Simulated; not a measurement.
PaO2 (fluorite structure)

Computed with an electronic-structure code (plane waves, PAW): PBE+U, U_eff = 4.0 eV (Dudarev form) on Pa f, fully localised double counting, collinear spin, scalar-relativistic, 420 eV, PAW set soft_2, 6×6×6 mesh, Gaussian smearing of 0.05 eV.

```
CELL_PARAMETERS angstrom
0.00000 2.75250 2.75250
2.75250 0.00000 2.75250
2.75250 2.75250 0.00000
ATOMIC_POSITIONS crystal
Pa 0.00000 0.00000 0.00000
O 0.25000 0.25000 0.25000
O 0.75000 0.75000 0.75000
```

The structure type is one reported for this compound, at the reported volume.

Cell and atoms stay fixed. Atoms count from 1 in the text and from 0 in parts of the program's output.

Two runs on this cell converged from different starts. The ends of their outputs, energies left out (λ are the eigenvalues of a shell's occupation matrix):

Run A:

```
Magnetization: 1.0000 μB (13.0000 up, 12.0000 down)
Absolute magnetization: 1.0620 μB (∫|ρ↑−ρ↓|, with the PAW one-centre terms)
Per-site moments (μB) at R_I (Å): [(0.82208, 0.98329), (-0.00512, 0.98329), (-0.00512, 0.98329)]
Fermi energy:    16.144643 eV
--- Forces (eV/Å), atoms counted from 1 ---
  atom   1  Pa     0.00000000     0.00000000     0.00000000
  atom   2  O     -0.00115716     0.00019857     0.05323351
  atom   3  O      0.00115716    -0.00019857    -0.05323351
--- Stress (GPa, compression-positive) ---
        9.862150       2.407401       0.043640
        2.407411       8.426679      -0.008489
        0.043630      -0.008518       8.911366
  P = ⅓ Tr σ = 9.0667 GPa (90.667 kbar)
--- Löwdin populations: 3 sites ---
  site symbol       q [e]    m [muB]
     0     Pa     11.9684     1.0189
     1      O      6.4767    -0.0119
     2      O      6.4767    -0.0119
--- Occupation matrices: 1 shell (run DFT+U table (all-electron-ortho-atomic); ε = 7.82e-3) ---
  Pa0 f_5F up     Tr n = 1.3139  λ = 0.038 0.039 0.042 0.046 0.048 0.119 0.982
  Pa0 f_5F dn     Tr n = 0.3368  λ = 0.033 0.035 0.035 0.039 0.042 0.042 0.110
```

Run B:

```
Magnetization: 1.0000 μB (13.0000 up, 12.0000 down)
Absolute magnetization: 1.1456 μB (∫|ρ↑−ρ↓|, with the PAW one-centre terms)
Per-site moments (μB) at R_I (Å): [(0.74759, 0.98329), (-0.02705, 0.98329), (-0.02705, 0.98329)]
Entropy (-TS):   -0.003758 eV (-1.253 meV/atom)
Fermi energy:    16.511233 eV
--- Forces (eV/Å), atoms counted from 1 ---
  atom   1  Pa     0.00000000     0.00000000     0.00000000
  atom   2  O      0.00000000     0.00000000     0.00000000
  atom   3  O      0.00000000     0.00000000     0.00000000
--- Stress (GPa, compression-positive) ---
        1.737377       0.000000       0.000000
        0.000000       1.737377       0.000000
        0.000000       0.000000       1.737377
  P = ⅓ Tr σ = 1.7374 GPa (17.374 kbar)
--- Löwdin populations: 3 sites ---
  site symbol       q [e]    m [muB]
     0     Pa     12.0287     1.0908
     1      O      6.4482    -0.0469
     2      O      6.4482    -0.0469
--- Occupation matrices: 1 shell (run DFT+U table (all-electron-ortho-atomic); ε = 1.51e-3) ---
  Pa0 f_5F up     Tr n = 1.3143  λ = 0.041 0.041 0.041 0.138 0.351 0.351 0.351
  Pa0 f_5F dn     Tr n = 0.3445  λ = 0.036 0.036 0.036 0.041 0.041 0.041 0.115
```

Task: Which run lies higher in energy, by how much, and why?

Result: Run B, by 259.4 meV/atom. Run B has no gap on the mesh (a metal), yet a whole-number cell moment of 1 μB, as a half-metal would have; run A has a gap of 1.59 eV and a whole-number cell moment of 1 μB, as a collinear insulator must have. Run B kept 48 symmetry operations, run A 2. Run B spreads its shell electrons over partly filled bands where run A fills whole orbitals. With J = 0 the Hubbard energy is (U/2) Σ λ(1 − λ), a penalty on fractional natural occupations. The sums Σ λ(1 − λ) over the cell's shells are 0.64 for run A and 1.24 for run B, which at U/2 = 2.00 eV give 1.28 and 2.49 eV per cell. Of the difference of 0.78 eV per cell, the Hubbard term gives 1.20 eV and all other terms -0.42 eV, so the Hubbard term alone decides the order: the other terms favour run B. The other terms are taken on each state's own density, so they aren't the result of a run without U.

With one Pa ion in the cell, Pa moments can't oppose each other.

In the lower state the fixed cell carries a pressure of 9.1 GPa (the cell is smaller than this level of theory would relax to); relaxing would change energies and could change the order of close states.

Run B started from: ferromagnetic start, free, symmetry kept, no search, moments Pa1 1.00 μB. Run A started from: ferromagnetic start, free, default search, moments Pa1 1.00 μB. At this level the cell was started in 11 ways. Run A holds the lowest state found for this cell, which doesn't make it the ground state. For metallic states the mesh is coarse, so energy differences carry some meV/atom. Spin–orbit coupling is left out. U wasn't fitted or computed for this material, so the results show what this U gives and needn't match the real solid. Gaps are Kohn–Sham gaps over the k-mesh alone and may be smaller between its points.

Timing: 11 timed runs behind this (inputs of 3 atoms) took 1.3 to 78 s of wall time each (median 3.3 s), on 2 threads of Intel Xeon 6975P-C (Granite Rapids). Launch command: `dft run input.yaml --threads 2 --pin off --max-ram 3072MiB --backend cpu --events-out ev --progress --plain --runs-dir out`. The hosts were shared, and the program was a development build.
